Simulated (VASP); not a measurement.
# BAs: parallel tempering

BAs, F-43m (no. 216), 8 atoms in the cell. PBE, parallel tempering; PAW potentials As, B (PBE set).

Ensemble: parallel tempering; Temperatures (K): 500, 550, 605, 666; Steps between swap attempts: 5.

## Input

01/INCAR:
```
GGA = PE
PREC = Normal
ENCUT = 320
EDIFF = 1e-05
NELMIN = 4
NELM = 60
ALGO = Normal
LREAL = Auto
LASPH = .TRUE.
ISMEAR = 0
SIGMA = 0.05
ISYM = 0
LWAVE = .FALSE.
LCHARG = .FALSE.
IBRION = 0
NSW = 400
POTIM = 1.0
ISIF = 2
RANDOM_SEED = 731778 0 0
MDALGO = 3
LANGEVIN_GAMMA = 10 10
IMAGES = 4
LTEMPER = .TRUE.
NTEMPER = 5
TEBEG = 500
TEEND = 500
```

02/INCAR:
```
GGA = PE
PREC = Normal
ENCUT = 320
EDIFF = 1e-05
NELMIN = 4
NELM = 60
ALGO = Normal
LREAL = Auto
LASPH = .TRUE.
ISMEAR = 0
SIGMA = 0.05
ISYM = 0
LWAVE = .FALSE.
LCHARG = .FALSE.
IBRION = 0
NSW = 400
POTIM = 1.0
ISIF = 2
RANDOM_SEED = 731779 0 0
MDALGO = 3
LANGEVIN_GAMMA = 10 10
IMAGES = 4
LTEMPER = .TRUE.
NTEMPER = 5
TEBEG = 550
TEEND = 550
```

03/INCAR:
```
GGA = PE
PREC = Normal
ENCUT = 320
EDIFF = 1e-05
NELMIN = 4
NELM = 60
ALGO = Normal
LREAL = Auto
LASPH = .TRUE.
ISMEAR = 0
SIGMA = 0.05
ISYM = 0
LWAVE = .FALSE.
LCHARG = .FALSE.
IBRION = 0
NSW = 400
POTIM = 1.0
ISIF = 2
RANDOM_SEED = 731780 0 0
MDALGO = 3
LANGEVIN_GAMMA = 10 10
IMAGES = 4
LTEMPER = .TRUE.
NTEMPER = 5
TEBEG = 605
TEEND = 605
```

04/INCAR:
```
GGA = PE
PREC = Normal
ENCUT = 320
EDIFF = 1e-05
NELMIN = 4
NELM = 60
ALGO = Normal
LREAL = Auto
LASPH = .TRUE.
ISMEAR = 0
SIGMA = 0.05
ISYM = 0
LWAVE = .FALSE.
LCHARG = .FALSE.
IBRION = 0
NSW = 400
POTIM = 1.0
ISIF = 2
RANDOM_SEED = 731781 0 0
MDALGO = 3
LANGEVIN_GAMMA = 10 10
IMAGES = 4
LTEMPER = .TRUE.
NTEMPER = 5
TEBEG = 666
TEEND = 666
```

INCAR:
```
SYSTEM = BAs
ALGO     = Normal         ! electronic algorithm
EDIFF    = 1E-5           ! SCF threshold, eV
ENCUT    = 320            ! plane-wave cutoff, eV
GGA      = PE             ! functional
IBRION   = 0              ! ionic algorithm
IMAGES   = 4            
ISIF     = 2              ! what is computed and relaxed
ISMEAR   = 0              ! smearing method
ISYM     = 0            
LANGEVIN_GAMMA= 10 10        
LASPH    = .TRUE.         ! aspherical terms in the spheres
LCHARG   = .FALSE.        ! write CHGCAR
LREAL    = Auto         
LTEMPER  = .TRUE.       
LWAVE    = .FALSE.        ! write WAVECAR
MDALGO   = 3            
NELM     = 60             ! most SCF steps
NELMIN   = 4            
NSW      = 400            ! ionic steps
NTEMPER  = 5            
POTIM    = 1.0            ! step
PREC     = Normal         ! precision mode
RANDOM_SEED= 731778 0 0   
SIGMA    = 0.05           ! smearing width, eV
TEBEG    = 500          
TEEND    = 500           
```

KPOINTS:
```
k-points
0
Monkhorst-Pack
  2 2 2
```

01/POSCAR:
```
BAs
1.0
    4.7770000000      0.0000000000      0.0000000000
    0.0000000000      4.7770000000      0.0000000000
    0.0000000000      0.0000000000      4.7770000000
As B
4 4
Direct
    0.2500000000      0.2500000000      0.2500000000
    0.2500000000      0.7500000000      0.7500000000
    0.7500000000      0.2500000000      0.7500000000
    0.7500000000      0.7500000000      0.2500000000
    0.0000000000      0.0000000000      0.0000000000
    0.0000000000      0.5000000000      0.5000000000
    0.5000000000      0.0000000000      0.5000000000
    0.5000000000      0.5000000000      0.0000000000
```

02/POSCAR:
```
BAs
1.0
    4.7770000000      0.0000000000      0.0000000000
    0.0000000000      4.7770000000      0.0000000000
    0.0000000000      0.0000000000      4.7770000000
As B
4 4
Direct
    0.2500000000      0.2500000000      0.2500000000
    0.2500000000      0.7500000000      0.7500000000
    0.7500000000      0.2500000000      0.7500000000
    0.7500000000      0.7500000000      0.2500000000
    0.0000000000      0.0000000000      0.0000000000
    0.0000000000      0.5000000000      0.5000000000
    0.5000000000      0.0000000000      0.5000000000
    0.5000000000      0.5000000000      0.0000000000
```

03/POSCAR:
```
BAs
1.0
    4.7770000000      0.0000000000      0.0000000000
    0.0000000000      4.7770000000      0.0000000000
    0.0000000000      0.0000000000      4.7770000000
As B
4 4
Direct
    0.2500000000      0.2500000000      0.2500000000
    0.2500000000      0.7500000000      0.7500000000
    0.7500000000      0.2500000000      0.7500000000
    0.7500000000      0.7500000000      0.2500000000
    0.0000000000      0.0000000000      0.0000000000
    0.0000000000      0.5000000000      0.5000000000
    0.5000000000      0.0000000000      0.5000000000
    0.5000000000      0.5000000000      0.0000000000
```

04/POSCAR:
```
BAs
1.0
    4.7770000000      0.0000000000      0.0000000000
    0.0000000000      4.7770000000      0.0000000000
    0.0000000000      0.0000000000      4.7770000000
As B
4 4
Direct
    0.2500000000      0.2500000000      0.2500000000
    0.2500000000      0.7500000000      0.7500000000
    0.7500000000      0.2500000000      0.7500000000
    0.7500000000      0.7500000000      0.2500000000
    0.0000000000      0.0000000000      0.0000000000
    0.0000000000      0.5000000000      0.5000000000
    0.5000000000      0.0000000000      0.5000000000
    0.5000000000      0.5000000000      0.0000000000
```

Commands:
```
cat potpaw_PBE.64/As/POTCAR potpaw_PBE.64/B/POTCAR > POTCAR
mpirun -np 4 vasp_std > vasp.out
```

## Result

Mean potential energy by target temperature, over all images (they swap their temperatures):

| Target temperature (K) | Mean potential energy (eV/atom) |
|---|---|
| 500 | -5.5787 |
| 550 | -5.5740 |
| 605 | -5.5672 |
| 666 | -5.5604 |

01/OSZICAR:
```
N       E                     dE             d eps       ncg     rms          rms(c)
DAV:   1     0.762584630449E+02    0.76258E+02   -0.10264E+04   168   0.908E+02
DAV:   2    -0.417665621786E+02   -0.11803E+03   -0.11141E+03   241   0.167E+02
DAV:   3    -0.475673662907E+02   -0.58008E+01   -0.57513E+01   208   0.392E+01
DAV:   4    -0.476726480765E+02   -0.10528E+00   -0.10508E+00   230   0.465E+00
DAV:   5    -0.476731710014E+02   -0.52292E-03   -0.52288E-03   208   0.361E-01    0.100E+01
DAV:   6    -0.452978754324E+02    0.23753E+01   -0.58925E+00   220   0.106E+01    0.500E+00
DAV:   7    -0.450479738839E+02    0.24990E+00   -0.69612E-01   220   0.394E+00    0.191E+00
DAV:   8    -0.450191132996E+02    0.28861E-01   -0.75758E-02   168   0.155E+00    0.281E-01
DAV:   9    -0.450212949495E+02   -0.21816E-02   -0.34226E-03   208   0.356E-01    0.129E-01
DAV:  10    -0.450222081007E+02   -0.91315E-03   -0.16714E-03   168   0.219E-01    0.477E-02
DAV:  11    -0.450222103788E+02   -0.22781E-05   -0.26497E-04   194   0.836E-02    0.234E-02
DAV:  12    -0.450222089988E+02    0.13799E-05   -0.13780E-05   107   0.202E-02
[... left out ...]
    371 T=   501. E= -.44053041E+02 F= -.44570607E+02 E0= -.44570607E+02  EK= 0.51757E+00 SP= 0.00E+00 SK= 0.00E+00
    399 T=   552. E= -.43960535E+02 F= -.44531520E+02 E0= -.44531520E+02  EK= 0.57099E+00 SP= 0.00E+00 SK= 0.00E+00
[... last step whole ...]
       N       E                     dE             d eps       ncg     rms          rms(c)
DAV:   1    -0.445266495400E+02    0.48736E-02   -0.15318E-02   178   0.106E+00    0.348E-02
DAV:   2    -0.445268349049E+02   -0.18536E-03   -0.19027E-03   203   0.261E-01    0.228E-02
DAV:   3    -0.445268310889E+02    0.38160E-05   -0.16177E-05   155   0.254E-02    0.162E-02
DAV:   4    -0.445268272268E+02    0.38621E-05   -0.14181E-05   144   0.238E-02
    400 T=   565. E= -.43942915E+02 F= -.44526827E+02 E0= -.44526827E+02  EK= 0.58391E+00 SP= 0.00E+00 SK= 0.00E+00
```

Limits: 400 fs of 8 atoms are too short for converged averages; the cell is only 4.8 Å across, so each atom moves in step with near copies of itself.

VASP 6.6.1 took 927 s on 4 cores (Intel Xeon 6975P-C (Granite Rapids)), a shared host.
